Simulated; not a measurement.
The elements of this relaxed trial crystal are hidden behind letters.

```
lattice vectors (Å)
  -3.6900    3.6900    2.9062
   3.6900   -3.6900    2.9062
   3.6900    3.6900   -2.9062
fractional positions
X 0.8564 0.3564 0.2128
X 0.1436 0.6436 0.7872
X 0.6436 0.8564 0.5000
X 0.3564 0.1436 0.5000
Z 0.5000 0.5000 0.0000
Z 0.0000 0.0000 0.0000
Q 0.7500 0.2500 0.5000
Q 0.2500 0.7500 0.5000
```

Level of theory: DFT PBE, scalar-relativistic, plane waves, PAW. Cutoff 420 eV, Γ-centred 8×8×8 mesh (8-atom cell), Gaussian smearing of 0.10 eV, no spin polarisation.

| Item | Value |
| --- | --- |
| Space group | I4/mcm (No. 140) |
| Conventional cell | a = 7.380 Å, c = 5.812 Å |
| Volume per atom | 19.79 Å³ |
| Density | 5.75 g/cm³ |
| Energy over the elements | −0.64 eV/atom |
| Gap on the 8×8×8 mesh of the 8-atom cell | 0 eV (a metal) |

Energies are uncorrected and count from the elements' standard states at the same level.

Task: X is a p-block element of period 4, Z is a p-block element of period 5 and Q is a p-block element of period 2. Which elements are they?

Result: X = Ga, Z = Sn, Q = O, so the formula is Ga2SnO. Density times volume gives a mean mass of 5.75 × 19.79/1.6605 = 68.5 u per atom, and this set has 68.5 u. Ga is surrounded by 2 O at 2.09 Å and 2 Sn at 2.84 Å; Sn has 4 Ga at 2.84 Å and 2 Sn at 2.91 Å; O has 4 Ga at 2.09 Å. Other sets within the hints have nearly the same mass, so mass alone doesn't settle it; this one was computed.

A later test with randomly moved atoms came back to the same energy, though modes that don't fit the test's cell weren't probed.

Timing: of two of the runs behind this (PBE cell relaxation; inputs of 8 atoms), the shorter took 22 s of wall time and the longer 2.3 min, on one thread of Intel Xeon 6975P-C (Granite Rapids). Launch command: `dft run input.yaml --threads 1 --pin off --max-ram 2560MiB --backend cpu --events-out ev --progress --plain --runs-dir out`. The hosts were shared with other jobs. The program was a development build.
